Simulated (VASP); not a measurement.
# LiCl: energy along a vibration (SMASS = -2)

LiCl, I4mm (no. 107), 2 atoms in the cell. PBEsol, energy along a line of displacements; PAW potentials Cl, Li_sv (PBE set).

Space group without the displacement: Fm-3m (no. 225); Mode: optical mode at Gamma along x; Step along the mode (Å): 0.02.

## Input

INCAR:
```
SYSTEM = LiCl
ALGO = Normal
EDIFF = 1E-7
ENCUT = 650
GGA = PS
IBRION = 0
ISMEAR = 0
ISYM = 0
IWAVPR = 11
KPAR = 2
LASPH = .True.
LCHARG = .False.
LREAL = .False.
LWAVE = .False.
NELMIN = 4
NSW = 9
POTIM = 1
PREC = Accurate
SIGMA = 0.03
SMASS = -2
```

KPOINTS:
```
Automatic mesh
0
Gamma
  5 5 5
  0 0 0
```

POSCAR:
```
LiCl
1.0
    0.0000000000      2.5647700000      2.5647700000
    2.5647700000      0.0000000000      2.5647700000
    2.5647700000      2.5647700000      0.0000000000
Cl Li
1 1
Direct
    0.5025533340      0.4974466660      0.4974466660
   -0.0130426064      0.0130426064      0.0130426064

    0.0032743572   0.0000000000   0.0000000000
   -0.0167256428   0.0000000000   0.0000000000
```

Commands:
```
cat potpaw_PBE.64/Cl/POTCAR potpaw_PBE.64/Li_sv/POTCAR > POTCAR
mpirun -np 2 vasp_std > vasp.out
```

## Result

- Harmonic frequency (THz, negative if unstable): 5.47
- Force constant (eV/Å²): 0.71
- Cubic term (eV/Å³): 0.0
- Quartic term (eV/Å⁴): 1

Energy along the mode:

| Displacement (Å) | Energy (meV) |
|---|---|
| -0.080 | 2.315 |
| -0.060 | 1.292 |
| -0.040 | 0.573 |
| -0.020 | 0.143 |
| 0.000 | 0.000 |
| 0.020 | 0.143 |
| 0.040 | 0.573 |
| 0.060 | 1.292 |
| 0.080 | 2.315 |

OSZICAR:
```
N       E                     dE             d eps       ncg     rms          rms(c)
DAV:   1     0.479949265481E+02    0.47995E+02   -0.48548E+03  1134   0.119E+03
DAV:   2    -0.547014985786E+01   -0.53465E+02   -0.51463E+02  1622   0.170E+02
DAV:   3    -0.763292535688E+01   -0.21628E+01   -0.21605E+01  1368   0.416E+01
DAV:   4    -0.768650835757E+01   -0.53583E-01   -0.53455E-01  1767   0.636E+00
DAV:   5    -0.768690181202E+01   -0.39345E-03   -0.39344E-03  1407   0.578E-01    0.229E+00
DAV:   6    -0.763093157570E+01    0.55970E-01   -0.12934E-01  1280   0.206E+00    0.155E+00
DAV:   7    -0.762879971567E+01    0.21319E-02   -0.42110E-02  1650   0.134E+00    0.752E-01
DAV:   8    -0.763076646962E+01   -0.19668E-02   -0.55160E-03  1474   0.644E-01    0.111E-01
DAV:   9    -0.763075936963E+01    0.71000E-05   -0.18413E-04  1407   0.122E-01    0.358E-02
DAV:  10    -0.763079840988E+01   -0.39040E-04   -0.49642E-05  1347   0.667E-02    0.164E-02
DAV:  11    -0.763079796485E+01    0.44504E-06   -0.57762E-06  1494   0.201E-02    0.868E-03
DAV:  12    -0.763079793616E+01    0.28683E-07   -0.31259E-07  1287   0.517E-03
[... left out ...]
[... last step whole ...]
       N       E                     dE             d eps       ncg     rms          rms(c)
DAV:   1    -0.763049279780E+01    0.13282E-02   -0.10195E+00  1138   0.915E+00    0.992E-02
DAV:   2    -0.763081010109E+01   -0.31730E-03   -0.34084E-03  1261   0.637E-01    0.570E-02
DAV:   3    -0.763079675069E+01    0.13350E-04   -0.97027E-05  1735   0.912E-02    0.186E-02
DAV:   4    -0.763079834931E+01   -0.15986E-05   -0.11152E-05  1312   0.303E-02    0.578E-03
DAV:   5    -0.763079794676E+01    0.40255E-06   -0.12764E-06  1326   0.997E-03    0.298E-03
DAV:   6    -0.763079788912E+01    0.57643E-07   -0.65950E-07  1181   0.646E-03
      9 T=   939. E= -.75094788E+01 F= -.76307979E+01 E0= -.76307979E+01  EK= 0.12132E+00 SP= 0.00E+00 SK= 0.00E+00
```

VASP 6.6.1 took 45 s on 2 cores (AMD EPYC 7R13 (Zen 3)), a shared host.
